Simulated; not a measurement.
## LiCdBO₃: relaxation

input.yaml:

```yaml
crystal:
  lattice:
    - [1.99061001, 3.74611194, 2.64732868]
    - [6.19097366, -0.07526224, 0.06629104]
    - [-0.09196371, 0.06572464, -5.16599645]
  atoms:
    - { symbol: B, position: [0.195723, 0.746871, 0.930936] }
    - { symbol: B, position: [0.802418, 0.264866, 0.067204] }
    - { symbol: O, position: [0.376542, 0.818314, 0.86081] }
    - { symbol: O, position: [0.620949, 0.18812, 0.155613] }
    - { symbol: O, position: [0.267551, 0.712364, 0.216766] }
    - { symbol: O, position: [0.729774, 0.302987, 0.774946] }
    - { symbol: Li, position: [0.444248, 0.323485, 0.359931] }
    - { symbol: Li, position: [0.561418, 0.677032, 0.607368] }
    - { symbol: Cd, position: [0.152095, 0.254372, 0.747371] }
    - { symbol: Cd, position: [0.845919, 0.768651, 0.263023] }
    - { symbol: O, position: [0.027824, 0.324776, 0.278429] }
    - { symbol: O, position: [0.963474, 0.685871, 0.717463] }
kpoints:
  mp_grid: { grid: [5, 3, 4], shift: [0.5, 0.0, 0.5] }
magnetization:
  spin_polarized: false
scf:
  occupations: { method: fermi_dirac, width: 0.0937 }
  lower_state_search: "off"
hamiltonian:
  pseudopotentials: { kind: paw }
  xc: r2scan
basis:
  ecutwfc: 500
  fft_grid_basis: typed
relax:
  max_steps: 60
  cell: { p_target: 0.0 }
output:
  forces: true
  stress: true
  eigenvalues: true
  populations: true
  elf: true
  write_potential: true
  volumetric_format: npy
  dos:
    e_range: [-12, 8]
    de: 0.05
    projected: { site_lists: { B: [B], Cd: [Cd], Li: [Li], O: [O] } }
  bader: false
checkpoint:
  read: saved_state
```

Launch command:

```bash
dft run input.yaml --threads 2 --pin off --max-ram 2560MiB --backend cpu --events-out ev --progress --plain --runs-dir out
```

Origin of the cell: a known structure type with other elements, at an estimated volume, so it need not be a known compound.

The saved state is a converged single point of the same cell.

Steps («new basis» is an SCF on plane waves selected anew at the same cell):

```json
{"step": "1", "ΔF (meV/atom)": "0.0", "max force component (eV/Å)": "3.918", "P (GPa)": "18.61", "volume (Å³)": "121.61", "SCF iterations": "6", "step was": "accepted"}
{"step": "2", "ΔF (meV/atom)": "-93.5", "max force component (eV/Å)": "1.438", "P (GPa)": "4.59", "volume (Å³)": "129.32", "SCF iterations": "8", "step was": "accepted"}
{"step": "3", "ΔF (meV/atom)": "-96.9", "max force component (eV/Å)": "1.744", "P (GPa)": "-2.21", "volume (Å³)": "132.80", "SCF iterations": "8", "step was": "accepted"}
{"step": "4", "ΔF (meV/atom)": "-118.9", "max force component (eV/Å)": "0.209", "P (GPa)": "-0.15", "volume (Å³)": "130.85", "SCF iterations": "8", "step was": "accepted"}
{"step": "5", "ΔF (meV/atom)": "-120.4", "max force component (eV/Å)": "0.156", "P (GPa)": "-0.17", "volume (Å³)": "131.06", "SCF iterations": "6", "step was": "accepted"}
{"step": "6", "ΔF (meV/atom)": "-120.8", "max force component (eV/Å)": "0.076", "P (GPa)": "-0.04", "volume (Å³)": "131.63", "SCF iterations": "7", "step was": "accepted"}
{"step": "7", "ΔF (meV/atom)": "-121.2", "max force component (eV/Å)": "0.054", "P (GPa)": "-0.05", "volume (Å³)": "131.41", "SCF iterations": "7", "step was": "accepted"}
{"step": "8", "ΔF (meV/atom)": "-121.3", "max force component (eV/Å)": "0.013", "P (GPa)": "-0.01", "volume (Å³)": "131.40", "SCF iterations": "6", "step was": "accepted"}
{"step": "9", "ΔF (meV/atom)": "-121.3", "max force component (eV/Å)": "0.011", "P (GPa)": "0.01", "volume (Å³)": "131.35", "SCF iterations": "6", "step was": "accepted"}
{"step": "10", "ΔF (meV/atom)": "-121.3", "max force component (eV/Å)": "0.003", "P (GPa)": "0.00", "volume (Å³)": "131.37", "SCF iterations": "6", "step was": "accepted"}
{"step": "11", "ΔF (meV/atom)": "-121.9", "max force component (eV/Å)": "0.003", "P (GPa)": "0.03", "volume (Å³)": "131.37", "SCF iterations": "7", "step was": "new basis"}
{"step": "12", "ΔF (meV/atom)": "-121.9", "max force component (eV/Å)": "0.005", "P (GPa)": "0.00", "volume (Å³)": "131.41", "SCF iterations": "6", "step was": "accepted"}
{"step": "13", "ΔF (meV/atom)": "-121.9", "max force component (eV/Å)": "0.005", "P (GPa)": "0.00", "volume (Å³)": "131.41", "SCF iterations": "4", "step was": "new basis"}
```

Step 1, with forces in eV/Å:

```xyz
12
Lattice="1.991 3.746 2.647 6.191 -0.075 0.066 -0.092 0.066 -5.166" Properties=species:S:1:pos:R:3:forces:R:3 pbc="T T T" step=1
B     4.928    0.738   -4.242    0.670    1.054   -0.129
B     3.231    2.990    1.795   -1.963   -2.546    0.366
O     5.737    1.406   -3.396    1.078   -0.117    1.576
O     2.386    2.322    0.852    0.144    1.501    1.496
O     4.923    0.963   -0.364    0.190    0.809   -1.604
O     3.257    2.762   -2.051   -0.961   -1.485    0.014
Li    2.854    1.664   -0.662    0.282   -0.642   -0.887
Li    5.253    2.092   -1.607    0.101    0.242   -1.216
Cd    1.809    0.600   -3.441   -0.602   -0.495    1.256
Cd    6.418    3.128    0.932    0.349    0.614   -0.281
O     2.040    0.098   -1.343    3.138    3.918   -2.079
O     6.098    3.605   -1.110   -2.426   -2.852    1.488
```

Step 2, with forces in eV/Å:

```xyz
12
Lattice="1.993 3.915 2.642 6.230 -0.064 0.022 -0.054 0.090 -5.215" Properties=species:S:1:pos:R:3:forces:R:3 pbc="T T T" step=2
B     4.912    0.833   -4.314    0.645   -0.481   -0.381
B     3.335    3.103    1.764   -1.438   -0.319    0.287
O     5.786    1.473   -3.468    0.301    0.230    0.603
O     2.443    2.443    0.869    0.359    0.595    1.084
O     4.930    1.031   -0.428   -0.214    0.240   -0.049
O     3.312    2.901   -2.110   -0.077   -0.568   -0.460
Li    2.882    1.775   -0.713    0.265   -0.464   -0.615
Li    5.308    2.189   -1.702   -0.030    0.178   -0.730
Cd    1.812    0.661   -3.466   -0.337   -0.175    0.301
Cd    6.471    3.260    0.893    0.198    0.295    0.025
O     2.092    0.178   -1.368    1.027    0.952   -0.604
O     6.126    3.751   -1.187   -0.698   -0.484    0.539
```

Step 3, with forces in eV/Å:

```xyz
12
Lattice="1.977 4.037 2.618 6.160 -0.037 -0.006 -0.029 0.130 -5.240" Properties=species:S:1:pos:R:3:forces:R:3 pbc="T T T" step=3
B     5.000    0.809   -4.401   -1.361    1.289    0.409
B     3.180    3.322    1.775    1.086   -1.744   -0.521
O     5.765    1.590   -3.518    0.170   -0.730   -0.358
O     2.419    2.513    0.883   -0.111    1.117    0.764
O     4.896    1.091   -0.480    0.295   -0.679    0.586
O     3.280    3.023   -2.154   -0.315    0.663   -0.353
Li    2.890    1.832   -0.762    0.162   -0.205   -0.137
Li    5.256    2.311   -1.785   -0.052    0.068   -0.486
Cd    1.778    0.711   -3.469    0.016    0.147   -0.012
Cd    6.415    3.398    0.846   -0.064   -0.075   -0.026
O     2.060    0.235   -1.371   -0.503    0.030    0.304
O     6.099    3.894   -1.261    0.676    0.119   -0.171
```

Step 4, with forces in eV/Å:

```xyz
12
Lattice="2.012 4.053 2.657 6.050 0.037 0.055 -0.077 0.125 -5.271" Properties=species:S:1:pos:R:3:forces:R:3 pbc="T T T" step=4
B     4.818    0.903   -4.355   -0.195   -0.035   -0.149
B     3.232    3.304    1.808    0.209    0.046    0.156
O     5.660    1.597   -3.499   -0.008    0.130    0.065
O     2.389    2.610    0.953    0.014   -0.138   -0.074
O     4.811    1.130   -0.407   -0.069    0.129    0.018
O     3.239    3.076   -2.139    0.065   -0.124   -0.035
Li    2.854    1.865   -0.732    0.092   -0.044   -0.086
Li    5.194    2.342   -1.817   -0.089    0.047    0.104
Cd    1.740    0.727   -3.481    0.035    0.054    0.048
Cd    6.310    3.480    0.934   -0.037   -0.053   -0.045
O     2.027    0.260   -1.351   -0.022   -0.062   -0.052
O     6.024    3.947   -1.195    0.007    0.051    0.050
```

Step 5, with forces in eV/Å:

```xyz
12
Lattice="2.005 4.046 2.648 6.073 0.026 0.037 -0.063 0.124 -5.264" Properties=species:S:1:pos:R:3:forces:R:3 pbc="T T T" step=5
B     4.832    0.910   -4.357   -0.156   -0.037   -0.107
B     3.248    3.279    1.791    0.133   -0.002    0.094
O     5.676    1.603   -3.500    0.069    0.046    0.042
O     2.404    2.584    0.933   -0.043   -0.014    0.006
O     4.817    1.135   -0.418   -0.030    0.052    0.030
O     3.265    3.053   -2.149    0.019   -0.049   -0.039
Li    2.871    1.845   -0.750    0.094   -0.058   -0.062
Li    5.205    2.345   -1.812   -0.082    0.044    0.026
Cd    1.744    0.722   -3.482   -0.004    0.036    0.028
Cd    6.338    3.466    0.915   -0.007   -0.027   -0.024
O     2.049    0.239   -1.362   -0.046   -0.038   -0.034
O     6.030    3.950   -1.205    0.054    0.047    0.040
```

Step 6, with forces in eV/Å:

```xyz
12
Lattice="1.951 4.050 2.627 6.078 -0.034 -0.008 -0.026 0.126 -5.251" Properties=species:S:1:pos:R:3:forces:R:3 pbc="T T T" step=6
B     4.842    0.904   -4.382    0.075    0.007    0.005
B     3.225    3.230    1.761   -0.076   -0.009   -0.006
O     5.702    1.592   -3.526   -0.066   -0.020   -0.009
O     2.366    2.541    0.906    0.064    0.021    0.008
O     4.797    1.127   -0.455    0.018   -0.016    0.050
O     3.270    3.006   -2.165   -0.018    0.016   -0.047
Li    2.907    1.780   -0.767   -0.027   -0.017   -0.015
Li    5.160    2.353   -1.853    0.027    0.018    0.015
Cd    1.722    0.700   -3.477    0.057    0.013    0.016
Cd    6.345    3.433    0.857   -0.056   -0.014   -0.016
O     2.069    0.182   -1.378    0.043    0.006   -0.008
O     5.998    3.951   -1.242   -0.042   -0.005    0.007
```

Step 7, with forces in eV/Å:

```xyz
12
Lattice="1.987 4.040 2.618 6.105 0.006 -0.002 -0.031 0.135 -5.244" Properties=species:S:1:pos:R:3:forces:R:3 pbc="T T T" step=7
B     4.868    0.925   -4.362    0.003    0.053    0.000
B     3.257    3.247    1.747   -0.003   -0.054    0.000
O     5.729    1.611   -3.508    0.020   -0.018   -0.005
O     2.396    2.562    0.893   -0.019    0.018    0.006
O     4.826    1.145   -0.441   -0.003   -0.004   -0.022
O     3.299    3.028   -2.174    0.002    0.004    0.020
Li    2.924    1.801   -0.780   -0.003    0.013    0.014
Li    5.201    2.372   -1.835    0.004   -0.013   -0.014
Cd    1.753    0.726   -3.479   -0.012    0.031   -0.008
Cd    6.372    3.446    0.864    0.012   -0.031    0.008
O     2.081    0.202   -1.380   -0.006    0.013    0.002
O     6.044    3.970   -1.235    0.005   -0.013   -0.001
```

Step 13, with forces in eV/Å:

```xyz
12
Lattice="1.985 4.032 2.618 6.106 -0.004 0.007 -0.038 0.139 -5.246" Properties=species:S:1:pos:R:3:forces:R:3 pbc="T T T" step=13
B     4.863    0.922   -4.364    0.003   -0.004   -0.003
B     3.255    3.236    1.755   -0.003    0.004    0.003
O     5.727    1.601   -3.510    0.000    0.005    0.001
O     2.390    2.557    0.901    0.000   -0.005   -0.001
O     4.825    1.138   -0.441   -0.002    0.003    0.001
O     3.293    3.019   -2.168    0.002   -0.003   -0.001
Li    2.923    1.796   -0.770    0.001    0.002    0.000
Li    5.194    2.362   -1.839   -0.001   -0.002    0.000
Cd    1.746    0.728   -3.471   -0.002    0.000   -0.001
Cd    6.371    3.430    0.862    0.002    0.000    0.001
O     2.080    0.200   -1.373    0.002    0.000   -0.002
O     6.037    3.958   -1.236   -0.002    0.000    0.002
```

| Item | Value |
| --- | --- |
| Free energy lowered by | 121.9 meV/atom |
| Volume change | 8.06 % |
| Final pressure | 0.00 GPa |
| Relaxation steps listed | 13 |
| Formation energy (elements under the same functional, gases as molecules, uncorrected) | -2.145 eV/atom |

Time: 6.8 min on 2 threads of Arm Neoverse V1, with other jobs on the host, peak memory 0.86 GiB, from a saved density.
